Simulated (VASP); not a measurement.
# InAs (F-43m) in VASP: further runs

InAs is run at these levels: r2SCAN; tasks: single point.

Everything below comes from runs of VASP 6.6.1. Logs are shortened: lines on timing, memory, paths and dates and some standing lists are left out, and cuts for length are marked.

**Measured values to compare with.**

From a printed reference work, data compilation, for a bulk crystal of InAs at 4.2 K: band gap 0.418 eV (direct).

The runs below are set against these values where they give the same quantity.

### 1 The cell of the first run

The structure is cubic, space group F-43m (No. 216). Conventional cell: a = 6.076 Å, b = 6.076 Å, c = 6.076 Å, α = 90.00°, β = 90.00°, γ = 90.00°. Within 3.5 Å of In (site symmetry -43m) lie 4 As at 2.63 Å. As (site symmetry -43m) has 4 In at 2.63 Å within 3.5 Å.

### 2 Single point, r2SCAN

POSCAR

```
InAs
1.0
    0.0000000000      3.0379873375      3.0379873375
    3.0379873375      0.0000000000      3.0379873375
    3.0379873375      3.0379873375      0.0000000000
In As
1 1
Direct
    0.0000000000      0.0000000000      0.0000000000
    0.2500000000      0.2500000000      0.2500000000
```

INCAR.step1

```
PREC = Accurate ; ENCUT = 550
ISMEAR = 0 ; SIGMA = 0.01
LREAL = False ; LASPH = True
NELM = 120 ; NBANDS = 16
GGA = PE ; ALGO = Normal
EDIFF = 1E-5 ; LWAVE = True
LCHARG = False ; GGA_COMPAT = False
```

INCAR.step2

```
PREC = Accurate ; ENCUT = 550
EDIFF = 1E-6 ; ISMEAR = 0
SIGMA = 0.01 ; LREAL = False
LASPH = True ; NELM = 120
ALGO = Normal ; ISIF = 2
LWAVE = False ; LCHARG = False
METAGGA = R2SCAN ; LMIXTAU = True
NBANDS = 16 ; ISTART = 1
GGA_COMPAT = False
```

KPOINTS

```
regular mesh
0
Gamma
  6 6 6
```

Potentials or basis: VASP PAW PBE potentials, release 64 (In_d, As).

On the command line:

```bash
cat potpaw_PBE.64/In_d/POTCAR potpaw_PBE.64/As/POTCAR > POTCAR
cp INCAR.step1 INCAR
mpirun -np 1 vasp_std > vasp.out
cp INCAR.step2 INCAR
mpirun -np 1 vasp_std > vasp.out
```

OUTCAR:

```text
PREC = Accurate
   ENCUT = 550
   EDIFF = 1E-6
   ISMEAR = 0
   LREAL = False
   LASPH = True
   NELM = 120
   ISIF = 2
   METAGGA = R2SCAN
   ISTART = 1

 ion  position               nearest neighbor table
   1  0.000  0.000  0.000-   2 2.63   2 2.63   2 2.63   2 2.63
   2  0.250  0.250  0.250-   1 2.63   1 2.63   1 2.63   1 2.63

  LATTYP: Found a face centered cubic cell.
 ALAT       =     6.0759746750

  Lattice vectors:

 A1 = (   0.0000000000,   3.0379873375,   3.0379873375)
 A2 = (   3.0379873375,   0.0000000000,   3.0379873375)
 A3 = (   3.0379873375,   3.0379873375,   0.0000000000)

Analysis of symmetry for initial positions (statically):
=====================================================================
 Subroutine PRICEL returns:
 Original cell was already a primitive cell.

 Routine SETGRP: Setting up the symmetry group for a
 face centered cubic supercell.

 Subroutine GETGRP returns: Found 24 space group operations
 (whereof 24 operations were pure point group operations)
 out of a pool of 48 trial point group operations.

The static configuration has the point symmetry T_d .

Analysis of symmetry for dynamics (positions and initial velocities):
=====================================================================
 Subroutine PRICEL returns:
 Original cell was already a primitive cell.

 Routine SETGRP: Setting up the symmetry group for a
 face centered cubic supercell.

 Subroutine GETGRP returns: Found 24 space group operations
 (whereof 24 operations were pure point group operations)
 out of a pool of 48 trial point group operations.

The dynamic configuration has the point symmetry T_d .

 Subroutine INISYM returns: Found 24 space group operations
 (whereof 24 operations are pure point group operations),
 and found     1 'primitive' translations

----------------------------------------------------------------------------------------

                                     Primitive cell

  volume of cell :      56.0774

  direct lattice vectors                    reciprocal lattice vectors
     0.000000000  3.037987338  3.037987338    -0.164582648  0.164582648  0.164582648
     3.037987338  0.000000000  3.037987338     0.164582648 -0.164582648  0.164582648
     3.037987338  3.037987338  0.000000000     0.164582648  0.164582648 -0.164582648

  length of vectors
     4.296362895  4.296362895  4.296362895     0.285065508  0.285065508  0.285065508

  position of ions in fractional coordinates (direct lattice)
     0.000000000  0.000000000  0.000000000
     0.250000000  0.250000000  0.250000000

  ion indices of the primitive-cell ions
   primitive index   ion index
                 1           1
                 2           2

----------------------------------------------------------------------------------------

 KPOINTS: regular mesh

Automatic generation of k-mesh.
 Grid dimensions read from file:
 generate k-points for:    6    6    6

 Generating k-lattice:

  Cartesian coordinates                     Fractional coordinates (reciprocal lattice)
    -0.027430441  0.027430441  0.027430441     0.166666667  0.000000000  0.000000000
     0.027430441 -0.027430441  0.027430441     0.000000000  0.166666667  0.000000000
     0.027430441  0.027430441 -0.027430441     0.000000000  0.000000000  0.166666667

  Length of vectors
     0.047510918  0.047510918  0.047510918

  Shift w.r.t. Gamma in fractional coordinates (k-lattice)
     0.000000000  0.000000000  0.000000000

 Subroutine IBZKPT returns following result:
 ===========================================

 Found     16 irreducible k-points:

 Following reciprocal coordinates:
            Coordinates               Weight
  0.000000  0.000000  0.000000      1.000000
  0.166667  0.000000  0.000000      8.000000
  0.333333  0.000000  0.000000      8.000000
  0.500000  0.000000  0.000000      4.000000
  0.166667  0.166667  0.000000      6.000000
  0.333333  0.166667  0.000000     24.000000
[... 8 lines left out ...]
 -0.333333  0.333333  0.166667     24.000000
 -0.333333  0.500000  0.166667     12.000000
   k-points           NKPTS =     16   k-points in BZ     NKDIM =     16   number of bands    NBANDS=     16
   number of dos      NEDOS =    301   number of ions     NIONS =      2
   total plane-waves  NPLWV =  46656
   dimension x,y,z NGX =    36 NGY =   36 NGZ =   36
   dimension x,y,z NGXF=    72 NGYF=   72 NGZF=   72
   ions per type =               1   1
   NGX,Y,Z   is equivalent  to a cutoff of  13.93, 13.93, 13.93 a.u.
   NGXF,Y,Z  is equivalent  to a cutoff of  27.86, 27.86, 27.86 a.u.
 SYSTEM =  unknown system
   PREC   = accura    normal or accurate (medium, high low for compatibility)
   ISTART =      1    job   : 0-new  1-cont  2-samecut
   ICHARG =      0    charge: 1-file 2-atom 10-const
   ISPIN  =      1    spin polarized calculation?
   LNONCOLLINEAR =      F non collinear calculations
   LSORBIT =      F    spin-orbit coupling
   LASPH  =      T    aspherical Exc in radial PAW
   ENCUT  =  550.0 eV  40.42 Ry    6.36 a.u.   8.22  8.22  8.22*2*pi/ulx,y,z
   NELM   =    120;   NELMIN=  2; NELMDL=  0     # of ELM steps
   EDIFF  = 0.1E-05   stopping-criterion for ELM
   LREAL  =      F    real-space projection
   EDIFFG = 0.1E-04   stopping-criterion for IOM
   NSW    =      0    number of steps for IOM
   IBRION =     -1    ionic relax: 0-MD 1-quasi-New 2-CG
   NFREE  =      0    steps in history (QN), initial steepest desc. (CG)
   ISIF   =      2    stress and relaxation
   ISYM   =      2    0-nonsym 1-usesym 2-fastsym
   POTIM  = 0.5000    time-step for ionic-motion
   TEBEG  =    0.0;   TEEND  =   0.0 temperature during run
   PSTRESS=    0.0 pullay stress
   NELECT =      18.0000    total number of electrons
   NUPDOWN=      -1.0000    fix difference up-down
   EMIN   =  10.00;   EMAX   =-10.00  energy-range for DOS
   EFERMI =   0.00;   METHOD = LEGACY
   ISMEAR =     0;   SIGMA  =   0.01  broadening in eV -4-tet -1-fermi 0-gaus
   EFERMI_NEDOS =   21; number of points for ismear=-14 and -15
   IALGO  =     38    algorithm
   IMIX   =      4    mixing-type and parameters
     AMIX     =   0.40;   BMIX     =  1.00
     AMIX_MAG =   1.60;   BMIX_MAG =  1.00
  volume/ion in A,a.u.               =      28.04       189.21
  Fermi-wavevector in a.u.,A,eV,Ry     =   1.120907  2.118208 17.094812  1.256433
  Thomas-Fermi vector in A             =   2.257557
   LORBIT       =      0    0 simple, 1 ext, 2 COOP (PROOUT), +10 PAW based schemes
   METAGGA = R2SCAN    functional components
   LHFCALC =     F    Hartree Fock is set to
   AEXX    =    0.0000 exact exchange contribution
   IVDW    =     0    specifies the selected vdW correction
   LEPSILON=     F    determine dielectric tensor
   LRPA    =     F    only Hartree local field effects (RPA)
 non-spin polarized calculation
 Gauss-broadening in eV      SIGMA  =   0.01
  energy-cutoff  :      550.00
  volume of cell :       56.08
 maximum number of plane-waves:      1676
 NGX is ok and might be reduce to    36

 number of electron      18.0000004 magnetization

 Free energy of the ion-electron system (eV)
  ---------------------------------------------------
  ext. energy  EPLUGINS =         0.00000000
  ---------------------------------------------------
  free energy    TOTEN  =       -38.04274333 eV

  energy without entropy =      -38.04274333  energy(sigma->0) =      -38.04274333

 E-fermi :   4.1879     XC(G=0):  -9.5884

 val. band max:        4.1354865206   @ k =   0.0000   0.0000   0.0000
 cond. band min:       4.3038868229   @ k =   0.0000   0.0000   0.0000
 fundamental gap:      0.1684003023
 Fermi energy:         4.1878999214

 k-point     1 :       0.0000    0.0000    0.0000
  band No.  band energies     occupation
      1     -10.6967      2.00000
      2     -10.6967      2.00000
      3     -10.6967      2.00000
      4     -10.5555      2.00000
      5     -10.5555      2.00000
      6      -8.0694      2.00000
[... 8 lines left out ...]
     15      14.2695      0.00000
     16      14.2695      0.00000

 k-point     2 :       0.1667    0.0000    0.0000
  band No.  band energies     occupation
      1     -10.7317      2.00000
      2     -10.6866      2.00000
      3     -10.6866      2.00000
      4     -10.5554      2.00000
      5     -10.5554      2.00000
      6      -7.7791      2.00000
[... 8 lines left out ...]
     15      13.1964      0.00000
     16      13.2376      0.00000

 k-point     3 :       0.3333    0.0000    0.0000
  band No.  band energies     occupation
      1     -10.7951      2.00000
      2     -10.6695      2.00000
      3     -10.6695      2.00000
      4     -10.5518      2.00000
      5     -10.5518      2.00000
      6      -7.0610      2.00000
[... 8 lines left out ...]
     15      13.7063      0.00000
     16      13.7063      0.00000

 k-point     4 :       0.5000    0.0000    0.0000
  band No.  band energies     occupation
      1     -10.8243      2.00000
      2     -10.6629      2.00000
      3     -10.6629      2.00000
      4     -10.5480      2.00000
      5     -10.5480      2.00000
      6      -6.5696      2.00000
[... 8 lines left out ...]
     15      15.4670      0.00000
     16      15.4670      0.00000

 k-point     5 :       0.1667    0.1667    0.0000
  band No.  band energies     occupation
      1     -10.7527      2.00000
      2     -10.6764      2.00000
      3     -10.6764      2.00000
      4     -10.5634      2.00000
      5     -10.5496      2.00000
      6      -7.6835      2.00000
[... 8 lines left out ...]
     15      14.1142      0.00000
     16      14.5821      0.00000

 k-point     6 :       0.3333    0.1667    0.0000
  band No.  band energies     occupation
      1     -10.8032      2.00000
      2     -10.6613      2.00000
      3     -10.6574      2.00000
      4     -10.5673      2.00000
      5     -10.5449      2.00000
      6      -7.1003      2.00000
[... 8 lines left out ...]
     15      14.7475      0.00000
     16      14.7797      0.00000

 k-point     7 :       0.5000    0.1667    0.0000
  band No.  band energies     occupation
      1     -10.8344      2.00000
      2     -10.6555      2.00000
      3     -10.6492      2.00000
      4     -10.5600      2.00000
      5     -10.5454      2.00000
      6      -6.4601      2.00000
[... 8 lines left out ...]
     15      15.1554      0.00000
     16      15.5655      0.00000

 k-point     8 :      -0.3333    0.1667    0.0000
  band No.  band energies     occupation
      1     -10.8227      2.00000
      2     -10.6577      2.00000
      3     -10.6562      2.00000
      4     -10.5546      2.00000
      5     -10.5519      2.00000
      6      -6.6333      2.00000
[... 8 lines left out ...]
     15      14.0645      0.00000
     16      15.4370      0.00000

 k-point     9 :      -0.1667    0.1667    0.0000
  band No.  band energies     occupation
      1     -10.7759      2.00000
      2     -10.6750      2.00000
      3     -10.6687      2.00000
      4     -10.5595      2.00000
      5     -10.5511      2.00000
      6      -7.3405      2.00000
[... 8 lines left out ...]
     15      13.8121      0.00000
     16      14.7804      0.00000

 k-point    10 :       0.3333    0.3333    0.0000
  band No.  band energies     occupation
      1     -10.8453      2.00000
      2     -10.6345      2.00000
      3     -10.6345      2.00000
      4     -10.5827      2.00000
      5     -10.5379      2.00000
      6      -6.7188      2.00000
[... 8 lines left out ...]
     15      15.4441      0.00000
     16      17.0646      0.00000

 k-point    11 :       0.5000    0.3333    0.0000
  band No.  band energies     occupation
      1     -10.8662      2.00000
      2     -10.6298      2.00000
      3     -10.6240      2.00000
      4     -10.5820      2.00000
      5     -10.5377      2.00000
      6      -6.1899      2.00000
[... 8 lines left out ...]
     15      15.9234      0.00000
     16      16.6341      0.00000

 k-point    12 :      -0.3333    0.3333    0.0000
  band No.  band energies     occupation
      1     -10.8526      2.00000
      2     -10.6435      2.00000
      3     -10.6331      2.00000
      4     -10.5668      2.00000
      5     -10.5481      2.00000
      6      -6.1431      2.00000
[... 8 lines left out ...]
     15      13.8427      0.00000
     16      17.4923      0.00000

 k-point    13 :       0.5000    0.5000    0.0000
  band No.  band energies     occupation
      1     -10.8853      2.00000
      2     -10.6130      2.00000
      3     -10.6130      2.00000
      4     -10.5932      2.00000
      5     -10.5320      2.00000
      6      -6.0174      2.00000
[... 8 lines left out ...]
     15      16.1701      0.00000
     16      16.9134      0.00000

 k-point    14 :       0.5000    0.3333    0.1667
  band No.  band energies     occupation
      1     -10.8389      2.00000
      2     -10.6499      2.00000
      3     -10.6379      2.00000
      4     -10.5705      2.00000
      5     -10.5438      2.00000
      6      -6.5186      2.00000
[... 8 lines left out ...]
     15      15.3217      0.00000
     16      16.7109      0.00000

 k-point    15 :      -0.3333    0.3333    0.1667
  band No.  band energies     occupation
      1     -10.8521      2.00000
      2     -10.6488      2.00000
      3     -10.6291      2.00000
      4     -10.5667      2.00000
      5     -10.5475      2.00000
      6      -6.1427      2.00000
[... 8 lines left out ...]
     15      15.5846      0.00000
     16      16.4778      0.00000

 k-point    16 :      -0.3333    0.5000    0.1667
  band No.  band energies     occupation
      1     -10.8687      2.00000
      2     -10.6357      2.00000
      3     -10.6175      2.00000
      4     -10.5783      2.00000
      5     -10.5414      2.00000
      6      -5.9801      2.00000
[... 8 lines left out ...]
     15      16.3107      0.00000
     16      16.6272      0.00000

------------------------ aborting loop because EDIFF is reached ----------------------------------------

  FORCE on cell =-STRESS in cart. coord.  units (eV):
  Direction    XX          YY          ZZ          XY          YZ          ZX
  --------------------------------------------------------------------------------------
  -------------------------------------------------------------------------------------
  Total        0.3305962      0.3305962      0.3305962      0.0000000      0.0000000     -0.0000000
  in kB        9.4454038      9.4454038      9.4454038      0.0000000      0.0000000     -0.0000000
  external PRESSURE =       9.4454038 kB  Pullay stress =       0.0000000 kB

 VOLUME and BASIS-vectors are now :
 -----------------------------------------------------------------------------
  energy-cutoff  :      550.00
  volume of cell :       56.08
      direct lattice vectors                 reciprocal lattice vectors
     0.000000000  3.037987338  3.037987338    -0.164582648  0.164582648  0.164582648
     3.037987338  0.000000000  3.037987338     0.164582648 -0.164582648  0.164582648
     3.037987338  3.037987338  0.000000000     0.164582648  0.164582648 -0.164582648

 POSITION                                       TOTAL-FORCE (eV/Angst)
 -----------------------------------------------------------------------------------
      0.00000      0.00000      0.00000        -0.000000     -0.000000     -0.000000
      1.51899      1.51899      1.51899         0.000000      0.000000      0.000000
 -----------------------------------------------------------------------------------
    total drift:                                0.000000      0.000000      0.000000

  FREE ENERGIE OF THE ION-ELECTRON SYSTEM (eV)
  ---------------------------------------------------
  free  energy   TOTEN  =       -38.0427433317 eV

  energy  without entropy=      -38.0427433317  energy(sigma->0) =      -38.04274333
```

It took 88 s on 1 thread of Intel Xeon (Emerald Rapids), shared host; peak memory 0.22 GiB.

Results:

| Item | Value |
| --- | --- |
| Free energy | -38.0427 eV |
| Pressure | 0.9 GPa |
| Band gap on the k mesh | 0.17 eV |

Caveat: semilocal functionals underestimate gaps, and a narrow one can read as zero; the PAW data sets were made with another functional, which shifts forces and pressure a little; spin-orbit coupling is left out, which moves the levels of the heavy elements.

### 3 Single point, r2SCAN

This run uses another cell than the first one, of 27.49 Å³/atom.

POSCAR

```
InAs
1.0
    0.0000000000      3.0180000000      3.0180000000
    3.0180000000      0.0000000000      3.0180000000
    3.0180000000      3.0180000000      0.0000000000
In As
1 1
Direct
    0.0000000000      0.0000000000      0.0000000000
    0.2500000000      0.2500000000      0.2500000000
```

INCAR.step1

```
SYSTEM = InAs
  PREC = Accurate
  ENCUT = 550
  ISMEAR = 0
  SIGMA = 0.01
  LREAL = .FALSE.
  LASPH = .TRUE.
  NELM = 120
  NBANDS = 16
  GGA = PE
  ALGO = Normal
  EDIFF = 1E-5
  LWAVE = .TRUE.
  LCHARG = .FALSE.
  GGA_COMPAT = .FALSE.
```

INCAR.step2

```
SYSTEM = InAs
  PREC = Accurate
  ENCUT = 550
  EDIFF = 1E-6
  ISMEAR = 0
  SIGMA = 0.01
  LREAL = .FALSE.
  LASPH = .TRUE.
  NELM = 120
  ALGO = Normal
  ISIF = 2
  LWAVE = .FALSE.
  LCHARG = .FALSE.
  METAGGA = R2SCAN
  LMIXTAU = .TRUE.
  NBANDS = 16
  ISTART = 1
  GGA_COMPAT = .FALSE.
```

KPOINTS

```
regular mesh
0
G
  6 6 6
  0 0 0
```

Potentials or basis: VASP PAW PBE potentials, release 64 (In_d, As).

On the command line:

```bash
cat potpaw_PBE.64/In_d/POTCAR potpaw_PBE.64/As/POTCAR > POTCAR
cp INCAR.step1 INCAR
mpirun -np 1 vasp_std > vasp.out
cp INCAR.step2 INCAR
mpirun -np 1 vasp_std > vasp.out
```

It took 82 s on 1 thread of Intel Xeon (Emerald Rapids), shared host; peak memory 0.22 GiB.

The run converged. Its results:

| Quantity | Value |
| --- | --- |
| Free energy | -38.0316 eV |
| Pressure | 2.2 GPa |
| Band gap on the k mesh | 0.28 eV |

Levels at points of the mesh, in eV from the valence-band top:
```
           k point  band 6  band 7  band 8  band 9  band 10  band 11  band 12  band 13
(0.00, 0.00, 0.00)  -12.34    0.00    0.00    0.00     0.28     4.27     4.27     4.27
(0.50, 0.00, 0.00)  -10.77   -5.91   -1.03   -1.03     1.33     5.04     5.04     7.30
(0.50, 0.50, 0.00)  -10.20   -5.96   -2.41   -2.41     1.81     2.35     9.88     9.99
```

Caveat: semilocal functionals underestimate gaps, and a narrow one can read as zero; the PAW data sets were made with another functional, which shifts forces and pressure a little; spin-orbit coupling is left out, which moves the levels of the heavy elements.

### 4 Against experiment

Step 2. A measured gap of InAs is 0.418 eV (direct; 4.2 K; a printed reference work, data compilation); the calculated 0.17 eV misses it by -0.25 eV. Spin-orbit coupling on As, In is left out. The value is that of r2SCAN, without temperature or zero-point motion.
